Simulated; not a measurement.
BeI2 in the CdI2-type structure, relaxed with r2SCAN+rVV10. It is trigonal, P-3m1 (No. 164); a = 3.833 Å, c = 6.658 Å in the conventional setting, 28.24 Å³ an atom. Be has 6 I at 2.68 Å; I has 3 Be at 2.68 Å.

The axes x, y and z are those of this cell:
```xyz
3
Lattice="3.8331 0.0000 0.0000 -1.9165 3.3195 0.0000 0.0000 0.0000 6.6576" Properties=species:S:1:pos:R:3 pbc="T T T"
Be    0.0000    0.0000    0.0000
I     0.0000    2.2130    1.5152
I     1.9165    1.1065    5.1425
```

Unstrained: PBE gives an indirect gap of 2.405 eV, from k = (0, 0.130, -0.104) to k = (0, 0.484, 0.323); the least direct gap is 2.976 eV at k = (1/2, 0, 0.200). With r2SCAN the valence top lies at k = (0, 0.130, -0.104) and the conduction bottom at k = (0, 0.484, 0.323), 2.809 eV higher; the smallest vertical gap, at k = (1/2, 0, 0.200), is 3.390 eV. The HSE06 gap is indirect, 3.218 eV (k = (0, 0.130, -0.104) to k = (0, 0.484, 0.323)), below the direct gap of 3.823 eV at k = (1/2, 0, 0.200). Meshes: PBE 12×12×4, r2SCAN 12×12×4, HSE06 6×6×4. Strains are changes of length per length. After each strain the atoms were relaxed again with r2SCAN+rVV10 within the symmetry that the strain leaves, so tilts or polar shifts that break it weren't tested; points keep the names that they have in the unstrained zone. Spin-unpolarised throughout. Whether this structure exists isn't addressed.

**Question.** Estimate what uniaxial +4.0 % along x, other directions held does to the gap.

**Answer.** PBE: the gap goes from 2.405 to 2.344 eV (-0.061 eV); the edges go from (0, 0.130, -0.104) → (0, 0.484, 0.323) to (-1/8, 0.010, 0.008) → (0, 0.487, 1/6). r2SCAN: the gap goes from 2.809 to 2.724 eV (-0.085 eV); the edges go from (0, 0.130, -0.104) → (0, 0.484, 0.323) to (-1/8, 0.010, 0.008) → (0, 0.487, 1/6). HSE06: the gap goes from 3.218 to 3.151 eV (-0.067 eV); the edges go from (0, 0.130, -0.104) → (0, 0.484, 0.323) to (-1/8, 0.010, 0.008) → (0, 0.487, 1/6).

**Question.** Apply isotropic -5.0 % on every length. How far does the gap move, against the unstrained cell?

**Answer.** PBE: the gap goes from 2.405 to 2.092 eV (-0.313 eV); the edges go from (0, 0.130, -0.104) → (0, 0.484, 0.323) to (0, 0.115, -0.120) → (0, 0.477, 0.339). r2SCAN: the gap goes from 2.809 to 2.495 eV (-0.314 eV); the edges go from (0, 0.130, -0.104) → (0, 0.484, 0.323) to (0, 0.115, -0.120) → (0, 0.477, 0.339). HSE06: the gap goes from 3.218 to 2.883 eV (-0.335 eV); the edges go from (0, 0.130, -0.104) → (0, 0.484, 0.323) to (0, 0.115, -0.120) → (0, 0.477, 0.339).

**Question.** For epitaxial -1.0 % in the xy plane, how far does the free direction move, and what happens to the gap?

**Answer.** The normal strain at zero normal stress is +0.50 %, 0.50 of the in-plane strain with the sign turned. PBE: the gap goes from 2.405 to 2.353 eV (-0.052 eV); the edges go from (0, 0.130, -0.104) → (0, 0.484, 0.323) to (0, 1/8, -0.107) → (0, 0.484, 1/3). r2SCAN: the gap goes from 2.809 to 2.756 eV (-0.053 eV); the edges go from (0, 0.130, -0.104) → (0, 0.484, 0.323) to (0, 1/8, -0.107) → (0, 0.484, 1/3). HSE06: the gap goes from 3.218 to 3.164 eV (-0.054 eV); the edges go from (0, 0.130, -0.104) → (0, 0.484, 0.323) to (0, 1/8, -0.107) → (0, 0.484, 1/3).

**Question.** Estimate what uniaxial +4.0 % along z, other directions held does to the gap.

**Answer.** PBE: the gap goes from 2.405 to 2.416 eV (+0.011 eV); the edges go from (0, 0.130, -0.104) → (0, 0.484, 0.323) to (0, 1/8, -0.104) → (0, 0.490, 0.344). r2SCAN: the gap goes from 2.809 to 2.817 eV (+0.008 eV); the edges go from (0, 0.130, -0.104) → (0, 0.484, 0.323) to (0, 1/8, -0.104) → (0, 0.490, 0.344). HSE06: the gap goes from 3.218 to 3.230 eV (+0.012 eV); the edges go from (0, 0.130, -0.104) → (0, 0.484, 0.323) to (0, 1/8, -0.104) → (0, 0.490, 0.344).

**Question.** Estimate what isotropic +1.0 % on every length does to the gap.

**Answer.** PBE: the gap goes from 2.405 to 2.455 eV (+0.050 eV); the edges go from (0, 0.130, -0.104) → (0, 0.484, 0.323) to (0, 0.135, -0.099) → (0, 0.484, 0.318). r2SCAN: the gap goes from 2.809 to 2.858 eV (+0.049 eV); the edges go from (0, 0.130, -0.104) → (0, 0.484, 0.323) to (0, 0.135, -0.099) → (0, 0.484, 0.318). HSE06: the gap goes from 3.218 to 3.271 eV (+0.053 eV); the edges go from (0, 0.130, -0.104) → (0, 0.484, 0.323) to (0, 0.135, -0.099) → (0, 0.484, 0.318).

No spin-orbit coupling is included; it can move band edges with weight on the heavy atoms by tenths of an eV.

Where an edge lies off the special points, it is a point of the mesh or the k point where a search put PBE's edge or least direct gap, reused for the other functionals, whose own edges may lie a little apart.

Coordinates of k points refer to the reciprocal vectors of the primitive cell of the runs.

The meshes of the hybrids are coarse, so their gaps aren't converged to the digits shown.

Wall time of the runs with 3 atoms in the input: PBE single point (6 runs), 4 to 9.8 s each; r2SCAN single point (6 runs), 8.2 to 22 s each; HSE06 single point (6 runs), 2.9 to 4.6 min each. They ran on 4 threads of Intel Xeon at 2.5 GHz (Skylake/Cascade Lake). Launch command: `dft run input.yaml --threads 4 --pin off --max-ram 4608MiB --backend cpu --events-out ev --progress --plain --runs-dir out`. This isn't a like-for-like benchmark. The hosts were shared, so the times are rough. The program was a development build.
